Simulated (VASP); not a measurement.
Crystal: ZnHgO2.

```
Zn Hg O
1.0
     1.68550    0.97312    5.92970
    -1.68550    0.97312    5.92970
     0.00000   -1.94625    5.92970
Zn Hg O
1 1 2
Direct
  0.99904 0.99904 0.99904
  0.49213 0.49213 0.49213
  0.36750 0.36750 0.36750
  0.89132 0.89132 0.89132
```

The cell was built by a generator and needn't be a form met in nature.

The cell isn't the ideal one: biaxial_xy strain +1.2%.

Base run:

* Program: VASP 6.6.1
* Functional: PBE
* Potentials or basis: VASP PAW PBE potentials, release 64 (Zn, Hg, O)
* Cutoff: 520 eV
* k mesh: 10 × 10 × 10
* Occupations: fermi-dirac, width 0.02 eV
* Spin: no spin polarisation

Its results: band gap on the k mesh none (metal or under the smearing width); pressure 3.4 GPa; largest force 0.129 eV/Å.

Problem. The run is repeated on the same cell with these changes: functional from PBE to r2SCAN; further incar settings from ALGO = Fast; EDIFF = 1e-06; NBANDS = 26 to ALGO = Normal; EDIFF = 1e-07; NBANDS = 26. What comes out?

Solution. Band gap on the k mesh none (metal or under the smearing width); pressure -1.2 GPa; largest force 0.065 eV/Å.

Caveats: the PAW data sets were made with another functional, which shifts forces and pressure a little (some runs).

Not every run made on this cell is shown here.

Wall time of the runs with 4 atoms in the input: PBE single point, 3.8 min; r2SCAN single point, 12 min. They ran on one MPI rank of Intel Xeon 6975P-C (Granite Rapids). Launch command: `mpirun -np 1 vasp_std > vasp.out`. This isn't a like-for-like benchmark. The hosts were shared, so the times are rough.
